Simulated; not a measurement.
# CrCuSe2 (R-3m): notebook

Runs on CrCuSe2. Level: PBE. Tasks: single point.

Program: an electronic-structure code. These are calculated values, not measurements. Logs are shortened: lines on timing, memory, paths and dates and some standing lists are left out, and cuts for length are marked.

## 1. The structure

It takes space group R-3m (No. 166, trigonal). The conventional cell has a = 3.745 Å, b = 3.745 Å, c = 20.393 Å, α = 90.00°, β = 90.00°, γ = 120.00°. Cu (site symmetry -3m) has 6 Se at 2.97 Å as nearest neighbours. Around Cr (site symmetry -3m) lie 6 Se at 2.55 Å. Around Se (site symmetry 3m) lie 3 Cr at 2.55 Å.

The cell comes from a database or a generator and needn't be the stable form of this composition.

## 2. Single point, PBE, collinear spin, ferrimagnetic start

File input.yaml:

```yaml
crystal:
  lattice:
    - [1.87244041, 1.08105397, 6.7976732]
    - [-1.87244041, 1.08105397, 6.7976732]
    - [0.0, -2.16210795, 6.7976732]
  atoms:
    - { symbol: Cu, position: [0.5, 0.5, 0.5], spin: 0.6 }
    - { symbol: Cr, position: [0.0, 0.0, 0.0], spin: -1.5 }
    - { symbol: Se, position: [0.2667, 0.2667, 0.2667] }
    - { symbol: Se, position: [0.7333, 0.7333, 0.7333] }
kpoints:
  mp_grid: { grid: [6, 6, 6] }
scf:
  occupations: { method: gaussian, width: 0.05 }
hamiltonian:
  xc: pbe
  pseudopotentials: { kind: all_electron, lapw: { basis_error: 0.002 } }
magnetization:
  spin_polarized: true
output:
  forces: true
  stress: true
  eigenvalues: true
```

Potentials or basis: all-electron LAPW, scalar-relativistic.

Run with:

```
$ dft run input.yaml --threads 4 --pin off --max-ram 12288MiB --backend cpu --events-out ev --progress --plain --runs-dir out
```

What it wrote:

```text
Warning: RAYON_NUM_THREADS=4 ignored (pool sized by the plan → 4); use --threads N
LAPW: plane waves up to 8.147 Å⁻¹, error target 2.0e-3 eV per atom; small_component_spin mean_spin; Cr in spheres of 1.295 Å, 14 of its electrons in bands, Dirac shells []; Cu in spheres of 1.319 Å, 19 of its electrons in bands, Dirac shells []; Se in spheres of 1.258 Å, 24 of its electrons in bands, Dirac shells [] (how accurate: hamiltonian.pseudopotentials.lapw.basis_error, Limitations)
Engine: dft, x86_64-unknown-linux-gnu
Pseudopotentials: kind: all_electron
Pseudopotential: Cu, LAPW, valence charge 19, lapw/all_electron/scalar/gaussian/Cu, Koelling and Harmon's equation, gaussian nucleus
Pseudopotential: Cr, LAPW, valence charge 14, lapw/all_electron/scalar/gaussian/Cr, Koelling and Harmon's equation, gaussian nucleus
Pseudopotential: Se, LAPW, valence charge 24, lapw/all_electron/scalar/gaussian/Se, Koelling and Harmon's equation, gaussian nucleus
Functional definition: PBE
  parameter kappa = 0.804
  parameter beta = 0.06672455060314922
  exchange = pbe_x(kappa = kappa, mu = beta*pi^2/3)
  correlation = pbe_c(beta = beta)
Crystal: 4 atoms, lattice volume = 82.559 Å³
Basis set: ecut = 252.88158870982505 eV, 761 PW (Γ), FFT grids on a1−a3, a2−a3, a3, exchange–correlation at level 2
Bands: 50, of which v1, the nominal top of the filled ones, is band 41 counted from 1 (40 counted from 0)
Symmetry: 12 space group operations
Space group: R-3m (ITA 166), of the structure as read, at distance tolerance 4.4e-5 Å
Magnetic group: BNS 166.97 (UNI 1327), of the structure as read, at distance tolerance 4.4e-5 Å
k-points: 32 of 216
Non-local potential: Cu, projectors of the file, none
Non-local potential: Cr, projectors of the file, none
Non-local potential: Se, projectors of the file, none
Initial density: superposition of atomic densities (chi_scale 0.1, normalization cell, long waves kept (reshape's long-wave potential 0.09 eV rms))
Starting moments: Σ|m| = 2.1 μB on 2 of 4 sites
Initial wavefunctions: plane waves of lowest kinetic energy (no species holds an atomic orbital)
Functional: x = pbe(κ = 0.804, μ = 0.2195149727645171), c = pbe(β = 0.06672455060314922)
iter 1 solved again at ethr=6.06e-3 eV; its pass at ethr=1.00e-1 eV (dr2=4.91e0 eV) is discarded
SCF iter   1: F=—  HF=-205882.432313 eV  |F-HF|=—  |Δ(HF+E_count)|=         —  Δρ=4.16e-2 (↑4.16e-2 ↓3.11e-2)  dr2=4.91e0  dr2_m=6.65e-1  M=-3.027 μB ∫|m|=3.496 μB  β_m=0.30  ethr=6.06e-3  ⟨swp⟩=2.0  Hψ=20302  notcnv=0
Mixer restart at iter 1: flushing history
preconditioner: auto → Resta (q_TF=auto, 2.720 Å⁻¹)  ε∞=8.8  [insulator: Δε(μ)=0.084 eV  Ē_g=7.884 eV  σ=0.050 eV  W_gap=0.50  n_scr=28 (ndim 8)  ℏωp=22.0 eV  f_vac=0.054  D(μ)=2.29/eV (n_scr^D=16)  ε∞_Penn≈8.8]
spin=Collinear: Resta preconditioning applied to the charge; magnetization (m = ρ↑ − ρ↓) channel mixes plain (no charge-response kernel on spin).
iter 2 solved again at ethr=3.80e-4 eV; its pass at ethr=6.06e-3 eV (dr2=3.08e-1 eV) is discarded
SCF iter   2: F=—  HF=-205882.462261 eV  |F-HF|=—  |Δ(HF+E_count)|=   2.99e-2  Δρ=2.68e-2 (↑2.68e-2 ↓1.73e-2)  dr2=3.08e-1  dr2_m=3.25e-1  M=-3.000 μB ∫|m|=3.313 μB  β_m=0.35  ethr=3.80e-4  ⟨swp⟩=2.0  Hψ=16600  notcnv=0
SCF iter   3: F=—  HF=-205882.454099 eV  |F-HF|=—  |Δ(HF+E_count)|=   8.16e-3  Δρ=2.52e-2 (↑2.19e-2 ↓2.52e-2)  dr2=2.91e0  dr2_m=2.62e-1  M=-3.113 μB ∫|m|=3.753 μB  β_m=0.23  ethr=3.80e-4  ⟨swp⟩=3.0  Hψ=10372  notcnv=0
SCF iter   4: F=—  HF=-205881.824115 eV  |F-HF|=—  |Δ(HF+E_count)|=   6.30e-1  Δρ=8.47e-3 (↑8.47e-3 ↓4.54e-3)  dr2=1.83e-1  dr2_m=1.43e-2  M=-3.000 μB ∫|m|=3.399 μB  β_m=0.30  ethr=3.80e-4  ⟨swp⟩=3.0  Hψ=10385  notcnv=0
SCF iter   5: F=—  HF=-205881.836521 eV  |F-HF|=—  |Δ(HF+E_count)|=         —  Δρ=3.56e-3 (↑2.42e-3 ↓3.56e-3)  dr2=6.28e-2  dr2_m=1.87e-3  M=-3.000 μB ∫|m|=3.482 μB  β_m=0.55  ethr=2.26e-4  ⟨swp⟩=2.2  Hψ=9643  notcnv=0
the basis was enlarged: its passes take 836.4 KiB over the memory plan, 4 of 4 planned eigensolver slots
SCF iter   6: F=—  HF=-205881.832664 eV  |F-HF|=—  |Δ(HF+E_count)|=         —  Δρ=1.14e-3 (↑1.14e-3 ↓6.77e-4)  dr2=4.01e-3  dr2_m=1.15e-4  M=-3.000 μB ∫|m|=3.505 μB  β_m=0.55  ethr=7.75e-5  ⟨swp⟩=2.0  Hψ=9654  notcnv=0
Mixer restart at iter 6: flushing history
SCF iter   7: F=—  HF=-205881.834139 eV  |F-HF|=—  |Δ(HF+E_count)|=   1.47e-3  Δρ=7.91e-4 (↑7.91e-4 ↓4.97e-4)  dr2=2.62e-3  dr2_m=3.37e-5  M=-3.000 μB ∫|m|=3.511 μB  β_m=0.62  ethr=4.95e-6  ⟨swp⟩=2.0  Hψ=9250  notcnv=0
SCF iter   8: F=—  HF=-205881.836144 eV  |F-HF|=—  |Δ(HF+E_count)|=   2.00e-3  Δρ=6.10e-4 (↑5.36e-4 ↓6.10e-4)  dr2=2.38e-3  dr2_m=1.27e-5  M=-3.000 μB ∫|m|=3.505 μB  β_m=0.28  ethr=3.23e-6  ⟨swp⟩=3.0  Hψ=9557  notcnv=0  recentre
SCF iter   9: F=—  HF=-205881.834226 eV  |F-HF|=—  |Δ(HF+E_count)|=   1.92e-3  Δρ=3.94e-4 (↑3.94e-4 ↓2.75e-4)  dr2=6.76e-4  dr2_m=5.00e-6  M=-3.000 μB ∫|m|=3.512 μB  β_m=0.44  ethr=2.94e-6  ⟨swp⟩=2.8  Hψ=9336  notcnv=0
SCF iter  10: F=—  HF=-205881.834479 eV  |F-HF|=—  |Δ(HF+E_count)|=   2.53e-4  Δρ=1.11e-4 (↑5.89e-5 ↓1.11e-4)  dr2=4.49e-5  dr2_m=1.35e-6  M=-3.000 μB ∫|m|=3.514 μB  β_m=0.47  ethr=8.34e-7  ⟨swp⟩=2.5  Hψ=9311  notcnv=0
SCF iter  11: F=—  HF=-205881.834481 eV  |F-HF|=—  |Δ(HF+E_count)|=   2.01e-6  Δρ=1.97e-5 (↑1.81e-5 ↓1.97e-5)  dr2=1.70e-6  dr2_m=3.13e-8  M=-3.000 μB ∫|m|=3.514 μB  β_m=0.60  ethr=5.54e-8  ⟨swp⟩=2.4  Hψ=9277  notcnv=0
SCF iter  12: F=—  HF=-205881.834483 eV  |F-HF|=—  |Δ(HF+E_count)|=   1.33e-6  Δρ=1.08e-5 (↑9.60e-6 ↓1.08e-5)  dr2=5.23e-7  dr2_m=3.82e-9  M=-3.000 μB ∫|m|=3.514 μB  β_m=0.80  ethr=2.10e-9  ⟨swp⟩=3.0  Hψ=9411  notcnv=0
SCF iter  13: F=—  HF=-205881.834483 eV  |F-HF|=—  |Δ(HF+E_count)|=   2.74e-7  Δρ=4.16e-6 (↑3.75e-6 ↓4.16e-6)  dr2=1.36e-7  dr2_m=2.08e-10  M=-3.000 μB ∫|m|=3.514 μB  β_m=0.81  ethr=6.45e-10  ⟨swp⟩=3.0  Hψ=9462  notcnv=0
SCF iter  14: F=-205881.834483 eV  HF=-205881.834483 eV  |F-HF|=3.90e-8  |Δ(HF+E_count)|=   3.47e-8  Δρ=1.58e-6 (↑1.58e-6 ↓1.47e-6)  dr2=2.11e-8  dr2_m=1.92e-11  M=-3.000 μB ∫|m|=3.514 μB  ethr=1.68e-10  ⟨swp⟩=3.0  Hψ=9453  notcnv=0
SCF 1 converged in 14 iterations: F = -205881.834483 eV  dr2 = 2.11e-8
SCF converged after 14 iterations
Magnetization: -3.0000 μB (39.0000 up, 42.0000 down)
Absolute magnetization: 3.5143 μB (∫|ρ↑−ρ↓|)
Spin contamination: 0.1100 ħ² per cell (⟨S²⟩ above its minimum at these occupations)
Per-site moments (μB) at R_I (Å): [(0.012009223139395786, 1.3188822719268063), (-3.012720780580807, 1.2951925863633822), (0.08902273030492935, 1.2584708898695842), (0.08902273030492935, 1.2584708898695842)]
Free energy (F): -205881.834483 eV
Harris-Foulkes:  -205881.834483 eV  (|F-HF|=3.90e-8)
Internal energy: -205881.834454 eV  (E = F + TS)
E sigma→0 (E₀):  -205881.834468 eV
Entropy (-TS):   -0.000029 eV (-0.007 meV/atom)
Fermi energy:    10.096067 eV
--- Per-component energies (eV) ---
  E_band       = -3874.303204
  E_kinetic    = 210115.632165
  E_xc         = -7961.032872
  E_electrostatic = -408036.433747  (all electrons and nuclei)
  E_smearing   = -0.000029  (= −TS)
  E_closure    = 0.000000  (closes the sum)
  E_atoms      = -205861.119701  (free atoms, spherical and without spin; not in F)
  Σ components = -205881.834483   (vs F -205881.834483, Δ=0.00e0)
  Basis errors (estimates in eV, not in F): energy 8.3e-4 per atom: plane waves 7.4e-4 (4.2e-4 summed), levels above the bands 0.0e0, relativity 1.4e-7, radial functions 9.7e-5, core shells 2.3e-8; eigenvalues (radial functions only) 3.7e-6; not estimated: angular momenta, meshes, grids; target (lapw.basis_error) 2.0e-3; muffin-tin radii Cr 1.295 Å, Cu 1.319 Å, Se 1.258 Å
--- Forces (eV/Å), atoms counted from 1 ---
  atom   1  Cu     0.00000000     0.00000000     0.00000000
  atom   2  Cr     0.00000000     0.00000000     0.00000000
  atom   3  Se     0.00000000     0.00000000    -0.91179212
  atom   4  Se     0.00000000    -0.00000000     0.91179212
  max |Σ_I F_I| component: 1.11e-16 eV/Å
--- Stress (GPa, compression-positive) ---
       -3.882113       0.000000       0.000000
        0.000000      -3.882113       0.000000
        0.000000       0.000000      -5.645673
  P = ⅓ Tr σ = -4.4700 GPa (-44.700 kbar)
--- Band table (eV; the first three rows and the last of 64) ---
  k-point 0 ↑: bands = ["-197.7992", "-197.7992", "-137.2816", "-137.2816", "-137.2587", "-137.2587", "-137.2587", "-137.2587", "-101.0816", "-59.7312", "-58.5292", "-58.4973", "-58.4973", "-37.4902", "-37.4902", "-37.4876", "-37.4876", "-37.4873", "-37.4873", "-37.4700", "-37.4700", "-37.4699", "-37.4699", "-31.1258", "-31.1222", "-31.1222", "-3.9041", "-2.6679", "4.4838", "7.3622", "7.3622", "8.4883", "8.6425", "8.6425", "8.7246", "8.7246", "8.8406", "9.6011", "9.6011", "10.8763", "11.3923", "11.3923", "12.2983", "13.3668", "13.3668", "14.6600", "17.2021", "17.2021", "18.0650", "19.2611"]
  k-point 1 ↑: bands = ["-197.7992", "-197.7992", "-137.2816", "-137.2816", "-137.2587", "-137.2587", "-137.2587", "-137.2587", "-101.0816", "-59.7310", "-58.5292", "-58.4974", "-58.4973", "-37.4901", "-37.4901", "-37.4879", "-37.4879", "-37.4870", "-37.4870", "-37.4700", "-37.4698", "-37.4698", "-37.4696", "-31.1263", "-31.1249", "-31.1231", "-3.6729", "-2.5948", "4.8453", "6.7006", "7.3827", "7.7249", "8.2870", "8.5149", "8.5325", "8.7289", "8.7521", "9.2523", "9.6376", "11.0857", "11.4345", "11.8620", "12.3650", "12.9892", "13.2471", "15.6243", "16.9345", "18.0442", "18.0889", "18.3464"]
  k-point 2 ↑: bands = ["-197.7992", "-197.7992", "-137.2816", "-137.2816", "-137.2587", "-137.2587", "-137.2587", "-137.2587", "-101.0816", "-59.7306", "-58.5292", "-58.4976", "-58.4974", "-37.4899", "-37.4899", "-37.4883", "-37.4878", "-37.4870", "-37.4867", "-37.4699", "-37.4698", "-37.4695", "-37.4691", "-31.1346", "-31.1250", "-31.1232", "-3.1102", "-2.4722", "5.4716", "5.9072", "6.0650", "7.4429", "7.7961", "8.0121", "8.5185", "8.7940", "8.8281", "9.0965", "9.3453", "11.2382", "11.4601", "12.0899", "12.3311", "12.8303", "13.9617", "14.9540", "15.3749", "16.7943", "18.4101", "18.8343"]
  k-point 31 ↓: bands = ["-197.7895", "-197.7895", "-137.2719", "-137.2719", "-137.2468", "-137.2468", "-137.2468", "-137.2468", "-101.0361", "-62.7869", "-58.4655", "-58.4643", "-58.4643", "-37.4755", "-37.4753", "-37.4728", "-37.4728", "-37.4726", "-37.4726", "-37.4526", "-37.4526", "-37.4522", "-37.4522", "-34.1437", "-34.1282", "-34.1282", "-3.8059", "-2.7527", "5.3678", "6.3738", "6.7556", "6.7556", "8.3231", "8.3231", "8.5557", "8.5557", "8.6028", "8.6738", "8.6738", "9.2061", "10.0196", "10.0196", "12.0431", "12.0431", "13.5814", "14.6218", "14.8953", "17.7380", "17.7380", "18.7704"]
```

Run time: 46 s. Hardware: 4 threads of Intel Xeon at 2.50GHz (Skylake/Cascade Lake), shared host; peak memory 0.72 GiB.

Results:

| Quantity | Value |
| --- | --- |
| Free energy | -205881.8345 eV |
| Pressure | -4.5 GPa |
| Largest force | 0.912 eV/Å |
| Band gap on the k mesh | 0.18 eV, indirect (least direct gap 0.71 eV) |
| Net moment | -3.00 μB per cell |
| Absolute moment | 3.51 μB per cell |
| Site moments | Cu +0.01; Cr -3.01; Se +0.09 μB |

Forces in eV/Å, atoms in the order of the input:
```
Cu   0.000  0.000  0.000
Cr   0.000  0.000  0.000
Se   0.000  0.000 -0.912
Se   0.000  0.000  0.912
```

Levels at points of the mesh, in eV from the valence-band top:
Spin up:
```csv
k point,band 35,band 36,band 37,band 38,band 39,band 40,band 41,band 42,band 43,band 44
"(0.00, 0.00, 0.00)",-1.29,-1.29,-1.18,-0.42,-0.42,0.86,1.37,1.37,2.28,3.35
"(0.00, 0.00, -0.50)",-1.52,-1.19,-1.12,-0.92,-0.84,1.17,1.97,2.03,2.52,2.57
"(0.00, -0.50, -0.50)",-1.62,-1.20,-1.19,-1.10,-0.68,0.73,1.57,2.02,2.17,3.23
"(-0.50, -0.50, -0.50)",-1.43,-1.36,-1.36,-0.05,-0.05,1.35,1.35,1.99,3.21,3.21
```
Spin down:
```tsv
k point	band 38	band 39	band 40	band 41	band 42	band 43	band 44	band 45	band 46	band 47
(0.00, 0.00, 0.00)	-1.28	-1.09	-1.09	-0.35	-0.35	1.29	2.21	2.21	4.35	6.84
(0.00, 0.00, -0.50)	-1.13	-1.11	-0.99	-0.90	-0.82	0.99	1.60	2.40	3.93	5.50
(0.00, -0.50, -0.50)	-1.21	-1.19	-1.12	-1.00	-0.78	0.97	2.01	2.10	3.11	5.55
(-0.50, -0.50, -0.50)	-1.35	-1.35	-0.81	0.00	0.00	2.02	2.02	3.56	4.60	4.88
```

## 3. Single point, PBE, collinear spin, ferromagnetic start

Changes to input.yaml since step 2:

```diff
@@ -6,4 +6,4 @@
   atoms:
-    - { symbol: Cu, position: [0.5, 0.5, 0.5], spin: 0.6 }
-    - { symbol: Cr, position: [0.0, 0.0, 0.0], spin: -1.5 }
+    - { symbol: Cu, position: [0.5, 0.5, 0.5], spin: -0.2 }
+    - { symbol: Cr, position: [0.0, 0.0, 0.0], spin: 2.2 }
     - { symbol: Se, position: [0.2667, 0.2667, 0.2667] }
@@ -19,2 +19,4 @@
   spin_polarized: true
+  initial_magnetization: 2.0
+  spin_locking: { lock_magnetization: hard }
 output:
```

Potentials or basis: all-electron LAPW, scalar-relativistic.

Run with:

```
$ dft run input.yaml --threads 4 --pin off --max-ram 12288MiB --backend cpu --events-out ev --progress --plain --runs-dir out
```

Run time: 2.7 min. Hardware: 4 threads of Intel Xeon at 2.50GHz (Skylake/Cascade Lake), shared host; peak memory 1.1 GiB.

It converged, with:

| Quantity | Value |
| --- | --- |
| Free energy | -205881.2659 eV |
| Pressure | -6.1 GPa |
| Largest force | 0.714 eV/Å |
| Absolute moment | 3.30 μB per cell |
| Site moments | Cu -0.16; Cr +2.52; Se -0.18 μB |

Forces on the atoms (eV/Å):
```
Cu   0.000  0.000  0.000
Cr   0.000  0.000  0.000
Se   0.000  0.000 -0.714
Se   0.000  0.000  0.714
```

Stress tensor (GPa, compression positive):
```
-6.77  0.00  0.00
 0.00 -6.77  0.00
 0.00  0.00 -4.71
```

Caveat: the total moment is fixed, so each spin has its own Fermi level.
